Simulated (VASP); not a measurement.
Crystal: LiGeN.

```
Li Ge N
1.0
     1.50388    0.86827    4.82245
    -1.50388    0.86827    4.82245
     0.00000   -1.73653    4.82245
Li Ge N
1 1 1
Direct
  0.99687 0.99687 0.99687
  0.48933 0.48933 0.48933
  0.75300 0.75300 0.75300
```

The cell was built by a generator and needn't be a form met in nature.

Base run:

* Program: VASP 6.6.1
* Functional: HSE06
* Potentials or basis: VASP PAW PBE potentials, release 64 (Li_sv, Ge_d, N)
* Cutoff: 520 eV
* k mesh: 8 × 8 × 8
* Occupations: gaussian, width 0.02 eV
* Spin: no spin polarisation

Its results: band gap on the k mesh 2.36 eV, indirect (least direct gap 3.29 eV); largest force 0.679 eV/Å.

Question: The run is repeated on the same cell with these changes: functional from HSE06 to PBE; further incar settings from ALGO = Normal; EDIFF = 1e-05; NBANDS = 18 to ALGO = Normal; EDIFF = 1e-07; NBANDS = 18. What comes out?

Answer: Band gap on the k mesh 1.61 eV, indirect (least direct gap 2.47 eV); largest force 0.005 eV/Å.

Caveats: the PAW data sets were made with another functional, which shifts forces and pressure a little (some runs).

A k mesh can miss the band edges.

Not every run made on this cell is shown here.

Wall time of the runs with 3 atoms in the input: PBE single point, 12 s; HSE06 single point, 45 min. They ran on 8 MPI ranks of AMD EPYC 9R45 (Zen 5). Launch command: `mpirun -np 8 vasp_std > vasp.out`. This isn't a like-for-like benchmark. The hosts were shared with other jobs.
